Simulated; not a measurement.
Input

```yaml
crystal:
  lattice:
    - [2.6064618726, 0.0, 0.0]
    - [-1.3032309363, 2.2572621957, 0.0]
    - [0.0, 0.0, 9.6577012761]
  atoms:
    - { symbol: Zn, position: [1.0, 0.0, 1.0] }
    - { symbol: Zn, position: [1.0, 1.0, 0.5] }
    - { symbol: Zn, position: [0.3333333333, 0.6666666667, 0.25] }
    - { symbol: Zn, position: [0.6666666667, 0.3333333333, 0.75] }
hamiltonian:
  xc: pbesol
  pseudopotentials:
    kind: paw
    paw:
      Zn: "pseudopotentials/Zn.paw"
basis:
  ecutwfc: 420
  fft_grid_basis: typed
kpoints:
  mp_grid: { grid: [18, 18, 5], shift: [0, 0, 0] }
magnetization:
  spin_polarized: false
scf:
  occupations: { method: fermi_dirac, width: 0.1 }
```

Output

```
Warning: the record states the generating functional pbe (its physics header spells it `PBE`), which answers neither for hamiltonian.xc's functional nor for the pbesol family's — results may be inconsistent (PPs are generated against a specific XC)
Engine: dft, x86_64-unknown-linux-gnu
Pseudopotentials: kind: paw
Pseudopotential: Zn, paw, valence charge 12, recommended cutoff 420 eV (normal) 
Functional definition: PBEsol
  exchange = pbesol_x
  correlation = pbesol_c
Crystal: 4 atoms, lattice volume = 56.821 Å³
Basis set: ecut = 420 eV, 1131 PW (Γ)
Bands: 28, of which v1, the nominal top of the filled ones, is band 24 counted from 1 (23 counted from 0)
Symmetry: 24 space group operations
Space group: P63/mmc (ITA 194), of the structure as read, at distance tolerance 3.8e-5 Å
k-points: 111 of 1620
Non-local potential: Zn, projectors of the file, l = 0: 2, l = 1: 2, l = 2: 3, l = 3: 1
PAW form: soft (Blöchl's): semilocal exchange-correlation on the pseudo side does not see the compensation charge
PAW frozen core: Zn, regenerated for the run's functional, and the local potential with it (the file was generated under x = pbe(κ = 0.804, μ = 0.2195149727645171), c = pbe(β = 0.06672455060314922))
PAW one-centre angular grid: Zn, 590 points (default); XC on 64 Gauss nodes
Initial density: superposition of atomic densities (neutral atoms: chi_scale 0, normalization atom), corrected by the library's trained network
Initial wavefunctions: pseudopotential atomic-orbital guess
Functional: x = pbesol(κ = 0.804, μ = 0.12345679012345678), c = pbesol(β = 0.046)
SCF iter   1: F=—  HF=-13123.598635 eV  |F-HF|=—  |Δ(HF+E_count)|=         —  Δρ=5.53e-3  dr2=9.79e-3  ethr=1.77e-3  ⟨swp⟩=5.6  Hψ=12587  notcnv=0
SCF iter   2: F=—  HF=-13123.596693 eV  |F-HF|=—  |Δ(HF+E_count)|=   1.94e-3  Δρ=8.63e-4  dr2=2.69e-4  ethr=2.04e-5  ⟨swp⟩=2.0  Hψ=6584  notcnv=0
SCF iter   3: F=—  HF=-13123.596050 eV  |F-HF|=—  |Δ(HF+E_count)|=   6.43e-4  Δρ=5.98e-4  dr2=1.53e-4  ethr=5.60e-7  ⟨swp⟩=2.0  Hψ=5794  notcnv=0
SCF iter   4: F=—  HF=-13123.596010 eV  |F-HF|=—  |Δ(HF+E_count)|=   4.01e-5  Δρ=3.53e-4  dr2=9.34e-5  ethr=3.19e-7  ⟨swp⟩=2.0  Hψ=5751  notcnv=0
SCF iter   5: F=—  HF=-13123.595981 eV  |F-HF|=—  |Δ(HF+E_count)|=   2.89e-5  Δρ=8.28e-5  dr2=1.23e-6  ethr=1.95e-7  ⟨swp⟩=2.0  Hψ=5358  notcnv=0
SCF iter   6: F=—  HF=-13123.595984 eV  |F-HF|=—  |Δ(HF+E_count)|=   2.76e-6  Δρ=3.71e-5  dr2=2.73e-7  ethr=2.56e-9  ⟨swp⟩=2.0  Hψ=5469  notcnv=0
SCF iter   7: F=-13123.595985 eV  HF=-13123.595985 eV  |F-HF|=3.03e-9  |Δ(HF+E_count)|=   4.76e-7  Δρ=5.73e-6  dr2=9.69e-9  ethr=2.08e-10  ⟨swp⟩=3.4  Hψ=9353  notcnv=0
SCF 1 converged in 7 iterations: F = -13123.595985 eV  dr2 = 9.69e-9
SCF converged after 7 iterations
Free energy (F): -13123.595985 eV
Harris-Foulkes:  -13123.595985 eV  (|F-HF|=3.03e-9)
Internal energy: -13123.570924 eV  (E = F + TS)
E sigma→0 (E₀):  -13123.583454 eV
Entropy (-TS):   -0.025061 eV (-6.265 meV/atom)
Fermi energy:    11.976489 eV
--- Per-component energies (eV) ---
  E_band       = 229.612406
  E_kinetic    = 527.301402
  E_local      = -5972.530519  (includes V_loc(G=0)·N_el)
  E_nonlocal   = 2445.039199
  E_hartree    = 2502.527293
  E_xc         = -547.221964
  E_vxc        = -215.742845  (∫ρ·V_xc dr)
  E_paw        = -7148.741308  (= ΣΔE_a)
  E_vpaw       = -1559.517330  (= ΣTr[D̂ρ^β])
  E_aug_tail   = -0.001478  (compensation charges beyond the density's cutoff)
  E_ewald      = -4933.132968
  E_core_change = 3.189420  (= ΣΔE_core)
  E_smearing   = -0.025061  (= −TS)
  E_closure    = 0.000000  (closes the sum)
  Σ components = -13123.595985   (vs F -13123.595985, Δ=0.00e0)
```

Command:

```sh
dft run input.yaml --threads 2 --pin off --max-ram 5120MiB --backend cpu --events-out ev --progress --plain --runs-dir out
```

On 2 threads of AMD EPYC 9R45 (Zen 5) (shared host) this took about 1.5 s of wall time and 2.7 s of CPU time.
